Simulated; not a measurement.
Level of theory: DFT PBE, scalar-relativistic, plane waves, PAW. Cutoff 420 eV, Γ-centred meshes of about 0.25 Å⁻¹ or finer for metals and 0.3 Å⁻¹ for insulators (2π included), Gaussian smearing. No spin polarisation.

Temperature and zero-point effects are left out.

Two relaxed structures of Li2GeN:

A.

```
CELL_PARAMETERS angstrom
3.85106 0.00000 0.00000
-1.92553 3.33512 0.00000
0.00000 0.00000 7.50957
ATOMIC_POSITIONS crystal
Li 0.66667 0.33333 0.41565
Li 0.00000 0.00000 0.71483
Li 0.33333 0.66667 0.58435
Li 0.00000 0.00000 0.28517
Ge 0.66667 0.33333 0.93014
Ge 0.33333 0.66667 0.06986
N 0.66667 0.33333 0.67778
N 0.33333 0.66667 0.32222
```

B.

```
CELL_PARAMETERS angstrom
2.97741 0.00000 0.00000
0.00000 6.70014 0.00000
0.00000 0.00000 4.86199
ATOMIC_POSITIONS crystal
Li 0.00000 0.32031 0.19050
Li 0.50000 0.17969 0.80950
Li 0.50000 0.82031 0.80950
Li 0.00000 0.67969 0.19050
Ge 0.00000 0.50000 0.67757
Ge 0.50000 0.00000 0.32243
N 0.50000 0.50000 0.94497
N 0.00000 0.00000 0.05503
```

Task: Which would you expect to be lower, and how large is the difference?

Result: A is lower, by 25 meV/atom. A has space group P-3m1 (No. 164), 12.1 Å³/atom and no gap on its mesh; B has space group Pmmn (No. 59), 12.1 Å³/atom and no gap. Counting Ge or Li atoms around N (for each partner element, those within 1.25 times its shortest distance or 1.15 times the sum of covalent radii, where it is the nearest in units of that sum or under 1.3; a plus sign parts groups by distance over the sum of covalent radii), A has N 2+6 and B has N 8. A holds Ge–Ge nets (shortest 2.46 Å); in B the shortest Ge–Ge distance is 2.98 Å. Both come from trial cells of a structure search, whose lowest cell (P2_1/m, 12.6 Å³/atom) lies 57 meV/atom below the lower of the two.

The k mesh leaves some 4 meV/atom of noise in the energy of each metallic cell. The zero gap of P-3m1 may come from the functional, which often closes small gaps, or the cell may be a true semimetal. With atoms moved at random, A and B came back. Some candidate types were left out of the draw beforehand, so a known form may be missing.

Time and hardware: 3 of the runs behind this (PBE cell relaxation; inputs of 8 atoms) needed 49 s to 2.5 min of wall time each, on one thread of AMD EPYC 7R32 (Zen 2). Launch command: `dft run input.yaml --threads 1 --pin off --max-ram 2560MiB --backend cpu --events-out ev --progress --plain --runs-dir out`. The hosts were shared with other jobs. The program was a development build.
